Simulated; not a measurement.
From formation energies to a reaction energy: Ga5As2N3

The calculation used an electronic-structure code, DFT PBE, scalar-relativistic, plane waves, PAW. All cells share a 420 eV cutoff and Γ-centred k meshes spaced at most about 0.3 Å⁻¹ (about 0.25 or finer for metals, 2π included). No spin polarisation.

Formation energies are uncorrected and refer to the elements' standard structures at the same level (N₂ as a molecule).

Temperature and zero-point effects are left out. The reference form of As is held partly by dispersion forces, which this level lacks.

A trial structure of Ga5As2N3 (reached from: As and N ordered on zinc blende sites; relaxed: space group I-4m2 (No. 119), a = 3.562 Å, c = 25.029 Å) has a formation energy of -0.110 eV/atom. At its composition the lowest mixture among the elements and 4 reference phases computed alike (others may be missing) consists of these:

```json
{"phase": "GaAs (F-43m)", "source": "COD", "ΔE_f (eV/atom)": "-0.352"}
{"phase": "GaN (P6_3mc)", "source": "Materials Project", "ΔE_f (eV/atom)": "-0.443"}
```

Question: Write the balanced decomposition and find its energy per atom, per formula unit and per mole of formula units.

Answer: Balancing Ga, As and N gives Ga5As2N3 → 2 GaAs + 3 GaN. The left side holds 10 atoms, and the products take 4/10 (GaAs) and 6/10 (GaN) of them. The mixture therefore lies at 4/10 × (-0.352) + 6/10 × (-0.443) = -0.407 eV/atom. The reaction energy is -0.407 − (-0.110) = -0.297 eV/atom. Times 10 atoms that is -2.970 eV per Ga5As2N3, and times 96.485 it is -287 kJ per mole of Ga5As2N3. Decomposition is downhill, so the trial structure is unstable against this mixture.
